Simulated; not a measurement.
This log comes from an electronic-structure code, run on BaO in the CsCl-type structure. The cell was relaxed with r2SCAN and then strained (uniaxial -1.71 % along z, other directions held), with the atoms relaxed again with r2SCAN; k points keep the names of the unstrained zone.

The cell given to it:
```cif
data_structure
_symmetry_space_group_name_H-M 'P 1'
_symmetry_Int_Tables_number 1
_cell_length_a 3.3189
_cell_length_b 3.3189
_cell_length_c 3.2622
_cell_angle_alpha 90.000
_cell_angle_beta 90.000
_cell_angle_gamma 90.000
_cell_volume 35.93
loop_
_atom_site_label
_atom_site_type_symbol
_atom_site_fract_x
_atom_site_fract_y
_atom_site_fract_z
_atom_site_occupancy
Ba1 Ba 0.00000 0.00000 0.00000 1
O1 O 0.50000 0.50000 0.50000 1
```

Abridged output:
```
scf.n_extra_bands = 4 over 8 filled bands (N_el = 16.0): the run solves 12 bands
Crystal: 2 atoms, lattice volume = 35.933 Å³
Basis set: ecut = 420 eV, 723 PW (Γ)
Symmetry: 16 space group operations
Space group: P4/mmm (ITA 123)
k-points: 75 of 512
preconditioner: auto → none  [insulator: Δε(μ)=1.785 eV  σ=0.020 eV  ℏωp=23.2 eV]
SCF converged after 6 iterations
Free energy (F): -6518.883844 eV
Fermi energy:    11.851279 eV
--- Per-component energies (eV) ---
  E_band       = 16.915815
  E_kinetic    = 345.853808
  E_local      = -450.231639
  E_nonlocal   = 105.153163
  E_hartree    = 160.194866
  E_xc         = -244.499786
  E_vxc        = -233.341273
  E_paw        = -5383.495276
  E_vpaw       = -70.905042
  E_ewald      = -1051.861368
--- Forces (eV/Å), atoms counted from 1 ---
  atom   1  Ba      0.00000      0.00000      0.00000
  atom   2  O       0.00000      0.00000      0.00000
--- Stress (GPa, compression-positive) ---
        1.588726       0.000000       0.000000
        0.000000       1.588726       0.000000
        0.000000       0.000000       5.690806
  P = ⅓ Tr σ = 2.9561 GPa (29.561 kbar)
--- Band table (eV; the first three rows and the last of 75) ---
  k-point 0: bands = […, 0.3278, 0.3278, 0.4739, 10.8829, 10.8829, 10.9630, 12.7501, 12.7547, 16.2985, 19.9231]
  k-point 1: bands = […, 0.1787, 0.3871, 0.3871, 10.5077, 10.7789, 10.7789, 12.8833, 13.5430, 16.9598, 19.6954]
  k-point 2: bands = […, -0.3642, 0.5357, 0.5357, 9.6508, 10.5102, 10.5102, 13.2352, 15.3252, 18.6186, 19.1181]
  k-point 74: bands = […, -1.4888, -1.2707, -1.2707, 8.0497, 8.0497, 8.0936, 18.0441, 18.0441, 18.2969, 20.2532]
```

The file bands.tsv (bands near the Fermi energy, numbered from 0, rounded):
```tsv
# k_distance	band_3	band_4	band_5	band_6	band_7	band_8	band_9	band_10	band_11
# fermi_ev = 11.851279
# [0, 0, 0] at k_distance = 0.000000
# [0, 0.5, 0] at k_distance = 0.946574
# [0.5, 0.5, 0] at k_distance = 1.893149
# [0.5, 0.5, 0.5] at k_distance = 2.856191
# levels_relative_to = fermi_ev
0.000	-11.523	-11.377	-0.968	-0.968	-0.888	0.899	0.903	4.447	8.072
0.947	-11.137	-11.004	-3.144	-1.785	-1.619	1.917	5.803	6.217	7.545
1.893	-13.723	-10.733	-1.526	-1.526	-1.166	2.687	2.891	6.157	6.157
2.856	-13.122	-13.122	-3.802	-3.802	-3.758	6.193	6.193	6.446	8.402
```
In order the rows are Γ, X, M, R.

Problem. Which of these blocks stood in the input: relax, gw, phonons, dielectric, magnetization (spin_orbit)?

Solution. None of them. A single point prints forces and stress when the output block asks for them.

Problem. Which k mesh was typed?

Solution. 8×8×8, Γ-centred.

Problem. How were the bands filled?

Solution. With smearing of width σ = 0.02 eV (Fermi-Dirac in this run).

Problem. Which functional?

Solution. PBE. There is no exchange loop, so no exact exchange. The lines shown narrow the functional down without fixing it; this is the one that was run.

Run as `dft run input.yaml --threads 4 --pin off --max-ram 3686MiB --backend cpu --events-out ev --progress --plain --runs-dir out`. It took 1.7 s on 4 threads of Arm Neoverse N1, on a shared host; peak host memory 0.35 GiB.

Values at 0 K without nuclear motion; spin polarisation is off, and the phase may be a hypothetical one.

Spin-orbit coupling is left out.
